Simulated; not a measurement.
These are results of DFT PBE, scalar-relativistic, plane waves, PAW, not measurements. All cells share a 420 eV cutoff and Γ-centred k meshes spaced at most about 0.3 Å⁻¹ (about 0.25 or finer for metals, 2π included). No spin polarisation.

Temperature and zero-point effects are left out.

**Question.** Order these relaxed structures of Ca3H by energy, lowest first, with the energy over the lowest of them.
1. Space group P6_3/mmc (No. 194), hexagonal, a = 6.285 Å, c = 8.101 Å. Ca on a site of symmetry -6m2 has 3 H at 3.63 Å and 14 Ca at 4.05–4.17 Å; Ca on a site of symmetry 3m has 1 H at 2.06 Å, 3 Ca at 3.63 Å, 8 Ca at 3.98–4.17 Å and 3 H at 4.14 Å; around H lie 2 Ca at 2.06 Å and 3 Ca at 3.63 Å.
2. Space group I4/mmm (No. 139), tetragonal, a = 4.799 Å, c = 11.925 Å. Around Ca on a site of symmetry 4/mmm lie 4 H at 3.39 Å and 8 Ca at 3.83 Å; Ca on a site of symmetry -4m2 is surrounded by 4 Ca at 3.39 Å, 4 Ca at 3.83 Å and 4 H at 3.83 Å; H is surrounded by 4 Ca at 3.39 Å and 8 Ca at 3.83 Å.
3. Space group Pm-3m (No. 221), cubic, a = 5.157 Å. Ca is surrounded by 4 H at 3.65 Å and 8 Ca at 3.65 Å; H has 12 Ca at 3.65 Å (long contacts).

**Answer.** 1 (0 meV/atom), 2 (358 meV/atom), 3 (401 meV/atom). Forms: cell 1 P6_3/mmc; cell 2 TiAl3 (D0_22) type, I4/mmm; cell 3 Cu3Au (L1_2) type, Pm-3m. Counting Ca atoms around H (those within 1.25 times the shortest such distance or 1.15 times the sum of covalent radii; a plus sign parts nearer from farther groups; the shortest distance is added where it is long for a bond): cell 1 has H 2; cell 2 has H 4+8 from 3.4 Å; cell 3 has H 12 from 3.6 Å. All come from invented guesses. Even the lowest of the cells shown lies +0.09 eV/atom against the elements.

With hydrogen, zero-point motion can shift such differences by 10 meV/atom or more. Cells relaxed within their symmetry can be saddle points. Some structure types and database cells were kept out of the candidates from the start, so a known form may be missing.
